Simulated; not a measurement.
**All-electron card of YbS**

```
Yb S
1.0
     4.73351    0.00000    0.00000
    -2.36675    4.09934    0.00000
     0.00000    0.00000    5.57130
Yb S
2 2
Cartesian
  0.0000 2.7329 -0.3453
  2.3668 1.3664 2.4403
  0.0000 2.7329 2.4401
  2.3668 1.3664 5.2258
```

Atom numbers follow the list: Yb1, Yb2, S3, S4.

The conventional cell has a = 4.734 Å, b = 4.734 Å, c = 5.571 Å, α = 90.00°, β = 90.00°, γ = 120.00°. Yb (atom 1) has 5 S at 2.73 to 2.79 Å as nearest neighbours. S (atom 3) is surrounded by 5 Yb at 2.73 to 2.79 Å.

The cell was built from the wurtzite type and relaxed in the same program, and has space group P6_3/mmc; it needn't be a known or the stable phase. The relaxation left the symmetry of that type.

Where the f shell is localised, expect the real compound to differ from this run without U.

Spin–orbit coupling is left out, though it moves levels of the heavy atoms by tenths of an eV or more.

Levels of theory: DFT, PBE, all-electron LAPW, scalar-relativistic; DFT, PBE, PAW with the program's default frozen-core files, scalar-relativistic.

For LAPW: a Γ-centred 9×9×5 k mesh, Fermi–Dirac smearing of 0.05 eV, basis error target 0.5 meV/atom, no spin polarisation. PAW takes a cutoff of 420 eV at this cell. The runs share mesh, smearing and spin set-up. Values come from LAPW unless marked.

```
Volume per atom       : 182.4 bohr³
Pressure at this cell : 0.3 kbar
```

Stress xx, yy, zz (compression positive): what does the calculation give?

0.05, 0.05, -0.01 GPa.

Predict this quantity. Band gap.

None at this level of theory (metallic, semimetallic, or a small gap that the functional closes).

Give the computed value. Density of states at the Fermi level (0.2 eV bin).

0.18 states/eV per cell.

Predict this quantity. Löwdin charges (with 0.10 e of the cell spilling out of the atomic basis, so their sizes and signs hang on that basis).

Yb1 0.26, S3 -0.21 e.

Bader charges (from the PAW run): what does the calculation give?

Yb1 +1.47, S3 -1.47 e.

Of two timed runs behind this (inputs of 4 atoms), the shorter took 50 s of wall time and the longer 3.5 min, on one thread (processor not recorded). The program was a development build.
